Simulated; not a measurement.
# Y started on an In site next to Y started on an In site in zincblende InP, 64 atoms, charge 0

The calculation used DFT, PBEsol, PAW, plane waves.

Command:

```sh
dft run in.yaml --threads 8 --pin off --max-ram 118750MiB --runs-dir r --events-out ev --progress --plain --backend cuda --devices 0, --max-vram 170GiB
```

The input less its lattice and atoms:

```yaml
crystal:
  symmetry: { detect: false }
kpoints:
  mp_grid: { grid: [1, 1, 1], shift: [0.25, 0.25, 0.25] }
hamiltonian:
  xc: pbesol
scf:
  occupations: { method: fermi_dirac, width: 0.01 }
relax:
  f_tol: 0.03
  max_steps: 80
  escape_saddle: false
  adjacent_minimum: "off"
output:
  forces: true
  eigenvalues: true
  populations: true
```

Start:

```
In Y P
1.0
    11.75602    0.00000    0.00000
     0.00000   11.75602    0.00000
     0.00000    0.00000   11.75602
In Y P
30 2 32
Direct
  0.99485 0.99810 0.00075
  0.00161 0.00188 0.50008
  0.00066 0.49967 0.00208
  0.00029 0.49555 0.49979
  0.49940 0.00132 0.99995
  0.49889 0.99967 0.50134
  0.49898 0.49977 0.99802
  0.25025 0.24788 0.99916
  0.25044 0.75056 0.99936
  0.24566 0.75086 0.49779
  0.75098 0.25049 0.99823
  0.74762 0.25075 0.49935
  0.74933 0.75286 0.99741
  0.75041 0.75258 0.49873
  0.25101 0.00117 0.24974
  0.25011 0.99842 0.74816
  0.25150 0.49895 0.25125
  0.24802 0.50067 0.75109
  0.75230 0.00027 0.24838
  0.74966 0.00068 0.74668
  0.74806 0.49829 0.25382
  0.75021 0.50280 0.75113
  0.99786 0.25210 0.24958
  0.00174 0.25196 0.74643
  0.00165 0.75092 0.25058
  0.00124 0.74908 0.74890
  0.50072 0.24939 0.25178
  0.50219 0.24863 0.75045
  0.50173 0.74756 0.24917
  0.49860 0.74638 0.74597
  0.50374 0.50407 0.50193
  0.24871 0.25081 0.49870
  0.12683 0.12259 0.12567
  0.12308 0.12324 0.62443
  0.12415 0.62452 0.12815
  0.12542 0.62681 0.62338
  0.62182 0.12366 0.12785
  0.62656 0.12451 0.62362
  0.62750 0.62220 0.12470
  0.62541 0.62289 0.62679
  0.37617 0.37526 0.12413
  0.37063 0.37601 0.62749
  0.37708 0.87740 0.12326
  0.37587 0.87746 0.62651
  0.87192 0.37622 0.12578
  0.87454 0.37522 0.62667
  0.87275 0.87336 0.12837
  0.87636 0.87528 0.62679
  0.37644 0.12652 0.38049
  0.37498 0.12455 0.87685
  0.37428 0.62595 0.37619
  0.37438 0.62488 0.87499
  0.87413 0.12294 0.37484
  0.87373 0.12608 0.87462
  0.87324 0.62257 0.37471
  0.87782 0.62521 0.87688
  0.12659 0.37498 0.37673
  0.12352 0.37461 0.87329
  0.12615 0.87397 0.37625
  0.12489 0.87432 0.87450
  0.62566 0.37488 0.37640
  0.62271 0.37596 0.87577
  0.62503 0.87788 0.37580
  0.62388 0.87467 0.87321
```

Steps:

```csv
step,energy less the first (eV),largest force component (eV/Å)
start,0.000,1.283
1,-0.895,0.298
2,-0.986,0.134
3,-0.993,0.016
```

A structure on the way, about -0.89 eV from the start:

```
In Y P
1.0
    11.75602    0.00000    0.00000
     0.00000   11.75602    0.00000
     0.00000    0.00000   11.75602
In Y P
30 2 32
Direct
  0.99876 0.99989 0.00059
  0.99678 0.99786 0.50112
  0.00002 0.50036 0.00168
  0.99653 0.50257 0.50033
  0.49999 0.99985 0.99942
  0.50260 0.99591 0.50024
  0.49982 0.50008 0.00033
  0.24980 0.24872 0.00005
  0.24975 0.75156 0.00094
  0.24595 0.75338 0.49951
  0.74990 0.24958 0.99969
  0.75269 0.24724 0.50000
  0.74922 0.75110 0.99896
  0.75275 0.75298 0.49986
  0.25116 0.99898 0.24692
  0.24987 0.99623 0.75338
  0.24888 0.50332 0.24535
  0.24718 0.50294 0.75613
  0.75065 0.00011 0.24936
  0.75027 0.99971 0.75015
  0.75210 0.50053 0.24821
  0.75372 0.50216 0.75481
  0.99740 0.25020 0.24672
  0.99754 0.24996 0.75317
  0.00015 0.74979 0.25000
  0.00043 0.74974 0.75042
  0.50309 0.24697 0.24447
  0.50287 0.24843 0.75405
  0.50102 0.75183 0.24662
  0.50016 0.75146 0.75251
  0.49777 0.49923 0.50156
  0.24695 0.24763 0.50045
  0.12345 0.12491 0.12483
  0.11613 0.11557 0.63475
  0.12454 0.62719 0.12278
  0.12426 0.62505 0.62508
  0.62799 0.12343 0.12126
  0.62513 0.12433 0.62517
  0.62527 0.62504 0.12368
  0.63354 0.63250 0.63216
  0.37417 0.37423 0.12472
  0.37444 0.37514 0.64103
  0.37574 0.87456 0.12380
  0.37427 0.87354 0.62494
  0.87439 0.37471 0.12300
  0.87402 0.37485 0.62606
  0.87463 0.87422 0.12499
  0.87491 0.87413 0.62650
  0.38395 0.11742 0.36854
  0.37474 0.12402 0.87469
  0.36775 0.63493 0.36793
  0.37477 0.62676 0.87742
  0.87613 0.12417 0.37407
  0.87378 0.12423 0.87605
  0.87435 0.62661 0.37456
  0.87706 0.62672 0.87746
  0.11680 0.38370 0.36699
  0.12320 0.37427 0.87802
  0.12332 0.87756 0.37349
  0.12303 0.87400 0.87713
  0.63281 0.36727 0.36811
  0.62654 0.37593 0.87595
  0.62629 0.87330 0.37380
  0.62474 0.87616 0.87492
```

End:

```xyz
64
Lattice="11.7560 0.0000 0.0000 0.0000 11.7560 0.0000 0.0000 0.0000 11.7560" Properties=species:S:1:pos:R:3 pbc="T T T"
In    0.0079    0.0092    0.0165
In   11.7164   11.7188    5.8995
In   11.7491    5.8854   11.7512
In   11.7305    5.9159    5.8839
In    5.8834   11.7513   11.7503
In    5.9138   11.7328    5.8839
In    5.8815    5.8834    0.0051
In    2.9449    2.9479    0.0121
In    2.9421    8.8174   11.7516
In    2.9126    8.8591    5.8832
In    8.8146    2.9445   11.7514
In    8.8552    2.9149    5.8830
In    8.8209    8.8228    0.0053
In    8.8087    8.8120    5.8898
In    2.9670   11.7465    2.9235
In    2.9429   11.7288    8.8575
In    2.9166    5.9320    2.8853
In    2.9145    5.9039    8.8698
In    8.8323    0.0064    2.9462
In    8.8207    0.0009    8.8244
In    8.8500    5.8854    2.9175
In    8.8269    5.8962    8.8266
In   11.7464    2.9683    2.9223
In   11.7259    2.9428    8.8572
In    0.0049    8.8317    2.9454
In    0.0005    8.8219    8.8237
In    5.9315    2.9168    2.8840
In    5.9017    2.9167    8.8677
In    5.8835    8.8509    2.9173
In    5.8956    8.8269    8.8254
Y     5.8077    5.8091    5.8440
Y     2.8577    2.8589    5.8630
P     1.4774    1.4775    1.4832
P     1.3653    1.3667    7.4578
P     1.4428    7.3764    1.4352
P     1.4696    7.3577    7.3528
P     7.3760    1.4432    1.4346
P     7.3563    1.4705    7.3533
P     7.3496    7.3516    1.4720
P     7.3618    7.3615    7.3661
P     4.4143    4.4152    1.4796
P     4.3465    4.3492    7.4841
P     4.4111   10.2871    1.4395
P     4.4129   10.2922    7.3553
P    10.2853    4.4124    1.4400
P    10.2907    4.4137    7.3544
P    10.2888   10.2903    1.4715
P    10.2605   10.2618    7.3582
P     4.5082    1.4187    4.3502
P     4.4058    1.4589   10.3088
P     4.3380    7.4448    4.3427
P     4.4187    7.3605   10.2947
P    10.3168    1.4624    4.4065
P    10.2715    1.4622   10.3097
P    10.2752    7.3716    4.4052
P    10.2879    7.3549   10.2916
P     1.4169    4.5097    4.3510
P     1.4552    4.4075   10.3080
P     1.4588   10.3179    4.4063
P     1.4616   10.2744   10.3087
P     7.4425    4.3403    4.3417
P     7.3577    4.4201   10.2943
P     7.3692   10.2778    4.4045
P     7.3527   10.2890   10.2918
```

Self-consistency was reached.

Time: 5.4 s of wall time on one NVIDIA GB200 with 8 processor threads, on a host shared with other runs; peak host memory 2 GiB.

How much energy did the relaxation gain, and which atom moved most?

0.99 eV in 3 steps, from a start with small random displacements; atom 31 (Y) moved 0.17 Å, the median atom 0.05 Å (drift of the whole cell removed).

The one k point has no symmetry partners, which can distort the end along one axis.
